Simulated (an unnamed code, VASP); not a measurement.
# Two plane-wave programs on GaP

Contents of INCAR:

```
PREC = Accurate
ENCUT = 600
EDIFF = 1E-6
ISMEAR = 0
SIGMA = 0.02
LREAL = False
LASPH = True
NELM = 100
ALGO = Normal
ISIF = 3
LWAVE = False
LCHARG = False
GGA = PS
IBRION = 2
NSW = 100
EDIFFG = -0.002
```

File KPOINTS:

```
regular mesh
0
Gamma
  9 9 4
```

POSCAR

```
GaP
1.0
    3.8300000000      0.0000000000      0.0000000000
   -1.9150000000      3.3168773000      0.0000000000
    0.0000000000      0.0000000000      6.3200000000
Ga P
2 2
Direct
    0.3333333000      0.6666667000      0.0000000000
    0.6666667000      0.3333333000      0.5000000000
    0.3333333000      0.6666667000      0.3770000000
    0.6666667000      0.3333333000      0.8770000000
```

Input for the unnamed code:

```yaml
crystal:
  lattice:
    - [3.83, 0.0, 0.0]
    - [-1.915, 3.3168773, 0.0]
    - [0.0, 0.0, 6.32]
  atoms:
    - { symbol: Ga, position: [0.3333333, 0.6666667, 0.0] }
    - { symbol: Ga, position: [0.6666667, 0.3333333, 0.5] }
    - { symbol: P, position: [0.3333333, 0.6666667, 0.377] }
    - { symbol: P, position: [0.6666667, 0.3333333, 0.877] }
basis:
  ecutwfc: 420
kpoints:
  mp_grid: { grid: [9, 9, 4] }
hamiltonian:
  xc: pbesol
  pseudopotentials: { kind: paw, paw: { folder: soft_1 } }
scf:
  occupations: { method: gaussian, width: 0.02 }
output:
  forces: true
  stress: true
  eigenvalues: true
  write_density: true
  write_potential: true
  elf: true
  volumetric_format: npy
relax:
  adjacent_minimum: "off"
  f_tol: 0.002
  max_steps: 80
  cell: { stress_tol: 0.02 }
```

The cell was built by a generator and needn't be a form met in nature.

Alike in both runs: task relaxation of cell and atoms; functional PBEsol; k mesh 9 × 9 × 4; occupations gaussian, width 0.02 eV; no spin polarisation.

|  | VASP | unnamed code |
| --- | --- | --- |
| version | VASP 6.6.1 | unnamed code |
| potentials or method | VASP PAW PBE potentials, release 64 (Ga_d, P) | scalar-relativistic, plane waves, PAW |
| plane-wave cutoff (eV) | 600 | 420 |
| valence electrons in the cell | 36 | 36 |

The unnamed code gave:

- gap on the k mesh at the Fermi level, each at its own relaxed structure (eV): 1.29
- relaxed volume (Å³/atom): 20.10
- relaxed cell length with the largest relative difference (Å): 3.833
- energy change over the relaxation (meV/atom): -1

Q: What did VASP give for the same quantities?

A: gap on the k mesh at the Fermi level, each at its own relaxed structure (eV): 1.29; relaxed volume (Å³/atom): 20.08; relaxed cell length with the largest relative difference (Å): 3.832; energy change over the relaxation (meV/atom): -1.

The unnamed code warned: «pseudo_functional_mismatch».

Caveats: the PAW data sets were made with another functional, which shifts forces and pressure a little (VASP); an odd mesh through Γ misses points on the zone boundary, where band edges often lie.

Cost of the runs:

- unnamed code: 16 s of wall time on 3 threads of an Intel Xeon at 2.3 GHz, started by `dft run input.yaml --threads 3 --pin off --max-ram 7168MiB --backend cpu --events-out ev --progress --plain --runs-dir out`.

Each time is that of a single run on a shared host, so it is rough. The unnamed code's time covers its whole relaxation, of 5 steps. The unnamed code was a development build. These times show the scale of the cost.
